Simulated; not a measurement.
The cell is a free-standing GeS-type puckered monolayer of PbS (no longer in that coordination); cell and atoms were relaxed with r2SCAN. In-plane lattice: a = 4.217 Å, b = 4.216 Å, γ = 90.0°; thickness between the outer nuclei 2.86 Å. Around Pb lie 5 S at 2.66–3.00 Å; around S lie 5 Pb at 2.66–3.00 Å.

3 runs of a PAW code on this cell differ in the functional (and in the settings that go with it). Levels are in eV from each run's valence top; v1 is the last filled band, c1 the first empty one.

Run A, mean stress -2.2 N/m (compression positive):
```
     point     v5     v3     v1    c1    c2    c3
         Γ  -2.57  -1.41  -0.21  1.84  4.03  4.74
         S  -4.26  -2.80  -1.47  4.07  4.07  4.90
         X  -1.86  -1.08  -0.28  1.84  1.84  2.87
Γ–X (0.81)  -1.60  -0.91   0.00  1.60  2.49  2.80
```

Run B, mean stress 0.0 N/m (compression positive):
```
     point     v5     v3     v1    c1    c2    c3
         Γ  -2.66  -1.49  -0.26  2.23  4.37  4.96
         S  -4.33  -2.85  -1.56  4.50  4.50  5.42
         X  -1.95  -1.18  -0.23  2.33  2.33  3.33
Γ–X (0.81)  -1.68  -1.01   0.00  2.12  2.98  3.26
```

Run C, mean stress -0.2 N/m (compression positive):
```
     point     v5     v3     v1    c1    c2    c3
         Γ  -2.91  -1.65  -0.32  2.52  4.39  5.06
         S  -4.72  -3.11  -1.69  4.93  4.93  5.84
         X  -2.13  -1.33  -0.23  2.60  2.60  3.70
Γ–X (0.81)  -1.84  -1.15   0.00  2.38  3.27  3.64
```

**Question.** Match the runs to LDA, r2SCAN, HSE06.

**Answer.** A is LDA, B is r2SCAN, C is HSE06. In order of the gap: LDA 1.58, r2SCAN 2.11, HSE06 2.36 eV.

(Calculated; spin-unpolarised; the phase may be known or hypothetical.)

Spin-orbit coupling is left out; in compounds of Pb, Bi, Tl or Hg it can lower a gap by up to about 1 eV, split its edges or invert the bands.

The program warns that its thresholds are loose for a hybrid's stress.

Where an edge lies off the special points, it is a point of the mesh or the k point where a search put PBE's edge or least direct gap, reused for the other functionals, whose own edges may lie a little apart.

The meshes of the hybrids are coarse, so their gaps aren't converged to the digits shown.

Wall times with 4 atoms in the input: LDA single point, 7.9 s; PBE band structure, 12 s; r2SCAN single point, 19 s; PBE relaxation, 45 s; r2SCAN relaxation, 79 s; HSE06 single point, 6.7 min. They ran on 4 threads of Arm Neoverse V2. Launch command: `dft run input.yaml --threads 4 --pin off --max-ram 5529MiB --backend cpu --events-out ev --progress --plain --runs-dir out`. This isn't a like-for-like benchmark. The hosts were shared with other jobs. The program was a development build.
